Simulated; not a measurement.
From formation energies to a reaction energy: Zr2TiC3

Computed with an electronic-structure code, DFT PBE, scalar-relativistic, plane waves, PAW. All cells share a 420 eV cutoff and Γ-centred k meshes spaced at most about 0.3 Å⁻¹ (about 0.25 or finer for metals, 2π included). No spin polarisation.

The zero of energy is the elements' standard structures at the same level; no fitted shifts are applied.

All energies are static (0 K, no zero-point motion). The reference form of C is held partly by dispersion forces, which this level lacks.

A trial structure of Zr2TiC3 (reached from: Zr and Ti ordered on rock salt sites; relaxed: space group I4/mmm (No. 139), a = 3.262 Å, c = 13.752 Å) has a formation energy of -0.779 eV/atom. At its composition the lowest mixture among the elements and 10 reference phases computed alike (others may be missing) consists of these:

| phase | source | ΔE_f (eV/atom) |
| --- | --- | --- |
| TiC (Fm-3m) | textbook type | -0.831 |
| ZrC (Fm-3m) | textbook type | -0.858 |

Problem. Write the balanced decomposition and find its energy per atom, per formula unit and per mole of formula units.

Solution. Balancing Zr, Ti and C gives Zr2TiC3 → TiC + 2 ZrC. The left side holds 6 atoms, and the products take 2/6 (TiC) and 4/6 (ZrC) of them. The mixture therefore lies at 2/6 × (-0.831) + 4/6 × (-0.858) = -0.849 eV/atom. The reaction energy is -0.849 − (-0.779) = -0.070 eV/atom. Times 6 atoms that is -0.420 eV per Zr2TiC3, and times 96.485 it is -41 kJ per mole of Zr2TiC3. Decomposition is downhill, so the trial structure is unstable against this mixture.
